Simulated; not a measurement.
# BaFBr: the cell at several levels of theory

An exercise on one series of results from a longer session: the logs are not shown, and one member is left open.

Code: an electronic-structure code. PAW datasets, plane waves, zero pressure. These are computed values for a spin-unpolarised cell that may be hypothetical; none is a measurement.

### The system as given

The symmetry is P4/nmm (No. 129, tetragonal); conventional cell a = 4.400 Å, c = 7.500 Å, 24.20 Å³ an atom. F has 4 Ba at 2.66 Å and 4 Br at 3.42 Å; Ba has 4 F at 2.66 Å and 5 Br at 3.31–3.38 Å; Br has 5 Ba at 3.31–3.38 Å and 4 F at 3.42 Å.

Structure file:

Space group P4/nmm:1 (No. 129). a = 4.400 Å, b = 4.400 Å, c = 7.500 Å, α = 90.00°, β = 90.00°, γ = 90.00°
| atom | site | symmetry | x | y | z |
| --- | --- | --- | --- | --- | --- |
| F | 2a | -4m2 | 0.5000 | 0.5000 | 0.0000 |
| Ba | 2c | 4mm | 0.5000 | 0.0000 | 0.8000 |
| Br | 2c | 4mm | 0.5000 | 0.0000 | 0.3500 |

The first run:

input.yaml reads:

```yaml
crystal:
  lattice:
    - [4.4, 0.0, 0.0]
    - [0.0, 4.4, 0.0]
    - [0.0, 0.0, 7.5]
  atoms:
    - { symbol: F, position: [0.5, 0.5, 0.0] }
    - { symbol: F, position: [0.0, 0.0, 0.0] }
    - { symbol: Ba, position: [0.5, 0.0, 0.8] }
    - { symbol: Ba, position: [0.0, 0.5, 0.2] }
    - { symbol: Br, position: [0.5, 0.0, 0.35] }
    - { symbol: Br, position: [0.0, 0.5, 0.65] }
kpoints:
  mp_grid: { grid: [6, 6, 4] }
hamiltonian:
  xc: pbe
scf:
  occupations: { method: fermi_dirac, width: 0.02 }
relax:
  f_tol: 0.005
  cell: {}
output:
  write_density: true
  write_potential: true
  elf: true
  volumetric_format: npy
```

Started as:

```console
dft run input.yaml --threads 4 --pin off --max-ram 7372MiB --backend cpu --events-out ev --progress --plain --runs-dir out
```

Among the steps run: Relaxing with PBE; Relaxing with r2SCAN; Relaxation with PBEsol; LDA: cell and atoms.

One of the session's tables, all rows but one given; the rest of the session is left out.

| level | a (Å) | c (Å) | volume (Å³/atom) |
| --- | --- | --- | --- |
| PBE | 4.539 | 7.602 | 26.101 |
| r2SCAN | 4.523 | 7.479 | 25.500 |
| PBEsol | ? | ? | ? |
| LDA | 4.402 | 7.236 | 23.371 |

Estimate the missing values for PBEsol.

The run gave: a (Å): 4.456; c (Å): 7.389; volume (Å³/atom): 24.453. In the column «a (Å)» it lies between LDA (4.402) and r2SCAN (4.523).

The volume runs from LDA (least) to PBE (most), a spread of 11.7 %, or 3.8 % in length if all axes shared it alike.

Wall-clock times with 6 atoms in the input: PBE relaxation, 21 s; PBEsol relaxation, 21 s; LDA relaxation, 22 s; r2SCAN relaxation, 29 s. They ran on 4 threads of Arm Neoverse V1. The times give a sense of scale, and aren't a controlled comparison. The hosts were shared, and the program was a development build.
